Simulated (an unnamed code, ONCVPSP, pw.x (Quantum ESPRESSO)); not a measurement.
osmium: does the ONCV potential hold in the solid?

* Element: osmium (Os)
* Generator: ONCVPSP 4.0.1
* Type: optimised norm-conserving Vanderbilt (ONCV)
* Functional: PBE
* Relativity: scalar-relativistic
* Frozen core: [Kr] 4d10 4f14
* Valence charge: 16
* Reference configuration: 5s2 5p6 5d6 6s2
* Partial waves: 5s+6s: rc 1.70 bohr, ncon 4, nbas 8, qcut 8 1/bohr, 2 projectors; 5p: rc 1.40 bohr, ncon 4, nbas 8, qcut 10.9 1/bohr, 2 projectors, debl 0.4 Ha; 5d: rc 1.70 bohr, ncon 3, nbas 7, qcut 6.4 1/bohr, 1 projector
* Local potential: polynomial inside 1.15 bohr (lpopt 5, dvloc0 3 Ha)
* Core correction: polynomial model core, fcfact 0.55

In the p channel the program set the typed energies aside and used -1.868, 0.250 Ha.

Atomic tests: cutoffs needed: 38 Ha and 45 Ha (the cutoffs (Ha) at which the residual kinetic energy of the hardest occupied pseudo-wave falls to 1 and 0.1 mHa per electron); ghost test: no bound ghost flagged; GHOST(+) flagged for s at 193.9 eV; largest excitation error: -22 meV (all-electron minus pseudo) for 5s2 5p6 5d5 6s0, out of 4 test configurations.

Crystal test: fcc Os in pw.x 7.5, no spin, 15³ k-points, Fermi–Dirac smearing 0.01 Ry, cutoffs 105/420 Ry. The reference is all-electron LAPW (unnamed code) with the same functional, mesh and smearing; V0 and B0 come from Birch–Murnaghan fits to the pressures at five volumes. Errors are pseudo minus all-electron; Δ is the rms difference of the E(V) curves that follow from these fits, minima aligned, over ±6 % about the mean V0. Mesh and smearing are coarse, so the numbers serve the comparison and aren't converged zero-temperature values; the lattice is a test structure that the element need not adopt.

```
V (Å³/atom)  P all-electron (GPa)  P pseudo (GPa)
     13.607                 22.98           17.37
     13.965                 10.88            5.82
     14.323                  0.41           -4.16
     14.681                 -8.65          -12.80
     15.039                -16.48          -20.25
```

All-electron: a0 = 3.856 Å (V0 = 14.34 Å³/atom), B0 = 387.2 GPa.

Pseudopotential: mean pressure error (GPa): -4.63; a0 (Å): 3.841; a0 error (%): -0.40; B0 error (%): +1.0; Δ (meV/atom): 14.6.

Task: At the middle volume, how do free energy and pressure move when the wave cutoff is lowered (ecutrho kept at four times it)?

Result:

```csv
cutoff (Ry),shift of F (meV/atom),shift of P (GPa)
47,+4697.1,-147.38
63,+877.6,-49.46
84,+41.9,-4.08
```

The run at the middle volume (120 k-points, 7 iterations) took about 35 s on one core of a shared host (Intel(R) Xeon(R) 6975P-C, 192 threads, 756 GiB, load 144).
